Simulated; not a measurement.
Notes on a calculation: EuS (antiNiAs structure)

The computed numbers are results of PBEsol, scalar-relativistic (collinear spin) in a plane-wave PAW code at 420 eV, Γ-centred 10×10×6 mesh, 0.05 eV Gaussian smearing; PAW files: the program's generated set soft_2.

This is a trial structure: such lanthanide and actinide compounds mostly take the rock-salt structure.

Starting cell:

```
Eu S
1.0
     4.47841    0.00000    0.00000
    -2.23921    3.87842    0.00000
     0.00000    0.00000    6.24181
Eu S
2 2
Direct
  0.33333 0.66667 0.25000
  0.66667 0.33333 0.75000
  0.00000 0.00000 0.00000
  0.00000 0.00000 0.50000
```

Starting moments (μB, in the order of the atoms): 7.0, 7.0, 0.0, 0.0.

The steps in volume:

```
run   level   k-mesh                    kind  V (Å³/atom)  P (GPa)  E − E(final) (meV/atom)  gap on the mesh (eV)  largest moment (μB)
  1  PBEsol    8×8×6  cell and atoms relaxed        23.64      0.0                      0.1                 metal                 6.68
  2  PBEsol  10×10×6  cell and atoms relaxed        23.64      0.0                      0.0                 metal                 6.68
```

The cell is relaxed to zero pressure at this level.

The final structure (symmetry read at 0.01 Å). Symmetry: P6_3/mmc, No. 194, hexagonal system. Conventional cell: a = 3.954 Å, b = 3.954 Å, c = 6.982 Å, α = 90.00°, β = 90.00°, γ = 120.00°. Eu (site symmetry -6m2) has 6 S at 2.87 Å as nearest neighbours. Around S (site symmetry -3m) lie 6 Eu at 2.87 Å. (Shells end 15 % past the nearest neighbour.)

At the final geometry the gap, band path included, is zero (metallic) and the site spin moments are Eu 6.68; S -0.06 μB. Against the elements' standard states, run alike and uncorrected, the formation energy is -2.17 eV/atom. The runs in the table took roughly 9 core-minutes.

**What lies behind the numbers.**

Formal charges Eu²⁺, S²⁻ leave Eu²⁺ with an open 4f⁷ shell. Exchange should fill one spin channel of a half-filled shell and leave an insulator, so a metal points to the functional or the structure. The run still finds no gap: within 0.1 eV of the Fermi level the projected states are 86 % Eu 4f.

Hund's first rule gives Eu²⁺ with 7 f electrons 7 unpaired spins, a spin moment of 7 μB; the run has 6.68 μB on Eu (atomic spheres) and 6.81 f electrons on orthogonalised orbitals. The moment is close to the ion's, so in this run the shell is localised and nearly fully polarised.

Without a U or exact exchange the f states pile up at the Fermi level, so the metal found here may be the functional's error. For elements this heavy, spin–orbit coupling would shift levels and gaps; it isn't included here. Site moments are of spin, integrated over atomic spheres. Only parallel moments were tried, so the real magnetic order may be another.
